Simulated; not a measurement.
Here is an unrelaxed guess for Pd3PtSe8.

```cif
data_structure
_symmetry_space_group_name_H-M 'P-3m1'
_symmetry_Int_Tables_number 164
_cell_length_a 3.7530
_cell_length_b 3.7530
_cell_length_c 23.5036
_cell_angle_alpha 90.000
_cell_angle_beta 90.000
_cell_angle_gamma 120.000
_cell_volume 286.69
loop_
_atom_site_label
_atom_site_type_symbol
_atom_site_symmetry_multiplicity
_atom_site_Wyckoff_symbol
_atom_site_fract_x
_atom_site_fract_y
_atom_site_fract_z
_atom_site_occupancy
Pd1 Pd 2 c 0.00000 0.00000 0.75000 1
Pd2 Pd 1 b 0.00000 0.00000 0.50000 1
Pt1 Pt 1 a 0.00000 0.00000 0.00000 1
Se1 Se 2 d 0.66667 0.33333 0.94365 1
Se2 Se 2 d 0.66667 0.33333 0.19365 1
Se3 Se 2 d 0.66667 0.33333 0.44365 1
Se4 Se 2 d 0.66667 0.33333 0.69365 1
```

Computed with DFT PBE, scalar-relativistic, plane waves, PAW. Plane waves to 420 eV, a k mesh through Γ of 6×6×1 on the computed 12-atom cell and Gaussian smearing (0.10 eV); no spin polarisation.

Energies over the elements count from the elements' standard structures at the same level, with no fitted energy shifts.

Q: What does a single point on this coarse mesh give?

A: The pressure is -1.0 GPa (the mean over three directions, positive in compression), the largest force is 0.19 eV/Å, and the energy is −0.29 eV/atom against the elements. The shortest distance is 2.54 Å.

Q: Is it a good guess?

A: A fair one: relaxing gains under 0.1 eV/atom (the start's value is from the coarse mesh, so the gain is rough) in 20 ionic steps and ends at −0.30 eV/atom on the finer mesh. The symmetry stays P-3m1 (No. 164). The volume per atom shrinks by 12.4 %, from 23.9 to 20.9 Å³. The shortest distance goes from 2.54 Å (Pd–Se and Pt–Se) to 2.54 Å (Pd–Se). The ratio c/a of the conventional cell changes by a factor of 0.84. Conventional cell: a = 3.798 Å, c = 20.094 Å. Pd on a site of symmetry 3m has 6 Se at 2.54–2.55 Å; around Pt lie 6 Se at 2.54 Å; Se on its first site is surrounded by 3 Pt at 2.54 Å; 4 more sites not described.

The last run used a 12×12×2 mesh (in the run's order of axes) for its 12-atom cell and Gaussian smearing of 0.10 eV. Weakly bound directions are ill-defined at this level, which has no dispersion term. Spin–orbit coupling, which can matter for Pt, is left out. The reference form of Se is held partly by dispersion forces, which this level lacks. The relaxation can't lower the symmetry of the start, and the grade says only how near the guess is to its own end. A later test with randomly moved atoms came back to the same energy, though modes that don't fit the test's cell weren't probed.

Wall-clock times with 12 atoms in the input, where recorded: PBE single point, 11 s; PBE cell relaxation (2 runs), 2.7 to 16 min each. They ran on 4 threads of Intel Xeon at 2.5 GHz (Skylake/Cascade Lake). Launch command: `dft run input.yaml --threads 4 --pin off --max-ram 8192MiB --backend cpu --events-out ev --progress --plain --runs-dir out`. Each time covers all that its run computed. The hosts were shared, so the times are rough. The program was a development build.
